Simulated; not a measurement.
CaZn₂N₂ built on the CaAl2Si2 prototype, relaxed with r2SCAN. The symmetry is P-3m1 (No. 164, trigonal); conventional cell a = 3.440 Å, c = 5.978 Å, 12.25 Å³ an atom. Ca has 6 N at 2.53 Å; Zn has 4 N at 2.07–2.25 Å; N has 4 Zn at 2.07–2.25 Å and 3 Ca at 2.53 Å.

```yaml
crystal:
  lattice:
    - [3.44021, 0.00000, 0.00000]
    - [-1.72010, 2.97931, 0.00000]
    - [0.00000, 0.00000, 5.97789]
  atoms:
    - { symbol: Ca, position: [0.00000, 0.00000, 0.00000] }
    - { symbol: Zn, position: [0.33333, 0.66667, 0.63828] }
    - { symbol: Zn, position: [0.66667, 0.33333, 0.36172] }
    - { symbol: N, position: [0.33333, 0.66667, 0.26129] }
    - { symbol: N, position: [0.66667, 0.33333, 0.73871] }
```

The questions ask for values computed with an electronic-structure code on this geometry. Spin-unpolarised throughout. Whether this structure exists isn't addressed.

Given (12×12×4 mesh): PBE gives a direct gap of 0.76 eV at Γ.

**Question.** Estimate the gap with r2SCAN on 12×12×4.

**Answer.** With r2SCAN the gap is 1.13 eV and direct, at Γ. The gap differs by +0.37 eV from PBE's.

**Question.** What does HSE06 give for the gap (6×6×4 mesh)?

**Answer.** The HSE06 gap is direct at Γ: 1.89 eV. The gap differs by +1.13 eV from PBE's.

**Question.** How does the gap change from PBE to PBE0 (6×6×4)?

**Answer.** PBE0 gives a direct gap of 2.56 eV at Γ. The gap differs by +1.80 eV from PBE's.

**Question.** How does the gap change from PBE to LC-ωPBE (6×6×4)?

**Answer.** With LC-ωPBE the gap is 6.91 eV and direct, at Γ. The gap differs by +6.15 eV from PBE's.

**Question.** Roughly how does the cost of the LDA run (12×12×4) compare with r2SCAN's (12×12×4)?

**Answer.** About 0.4 times as much (8 core-seconds against 19 core-seconds, on 4 threads of Intel(R) Xeon(R) Platinum 8375C CPU @ 2.90GHz (Ice Lake), on a shared host).

**Question.** Going by these computed values, what does each step up buy?

**Answer.** r2SCAN covers 33 % of the step from PBE to HSE06, while HSE06 needs about 11 times r2SCAN's cost (on a coarser mesh). Among these functionals the gap stays direct.

The meshes of the hybrids are coarse, so their gaps aren't converged to the digits shown.
